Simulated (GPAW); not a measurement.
Crystal: CeN.

```
Ce N
1.0
     3.42223    0.00000    0.00000
    -1.71112    2.96374    0.00000
     0.00000    0.00000    3.33993
Ce N
1 1
Direct
  0.00000 0.00000 0.00000
  0.66667 0.33333 0.50000
```

The cell comes from a database or a generator and needn't be the stable form of this composition.

Alike in all runs: program GPAW 26.7.0; functional LDA; potentials or basis the program's PAW data sets (release 1.2.1) made for this functional; cutoff 800 eV; basis pw; k mesh 6 × 6 × 6; occupations gaussian, width 0.05 eV; hubbard terms Ce f U = 7 eV.

The same cell was started in several ways:

| start | free energy over the lowest (meV/atom) | net moment (μB) | site or absolute moments (μB) | gap |
| --- | --- | --- | --- | --- |
| collinear spin, zero start | 0.0 | 0.00 | - | none (metal or under the smearing width) |
| collinear spin, ferromagnetic start of up to 2 μB; fixed moment 2 | 503.1 | 2.00 | Ce +1.04; N +0.16 | - |
| collinear spin, random start of up to 0.51 μB | 0.0 | 0.00 | - | none (metal or under the smearing width) |

Runs with fixed or held moments lie higher by the price of the constraint. A still lower state may exist.

Caveats: one-centre terms of the f shell are cut off; the magnetic or orbital state may not be the lowest; the cell is far from rest, so the order of the states can change on relaxing; spin-orbit coupling is left out, which moves the levels of the heavy elements; the total moment is fixed, so each spin has its own Fermi level (some runs).

Run times: 3 timed runs behind this (LDA+U single point; inputs of 2 atoms) needed 52 s to 2.2 min of wall time each, on one thread of Arm Neoverse V2. The hosts were shared, so the times are rough.
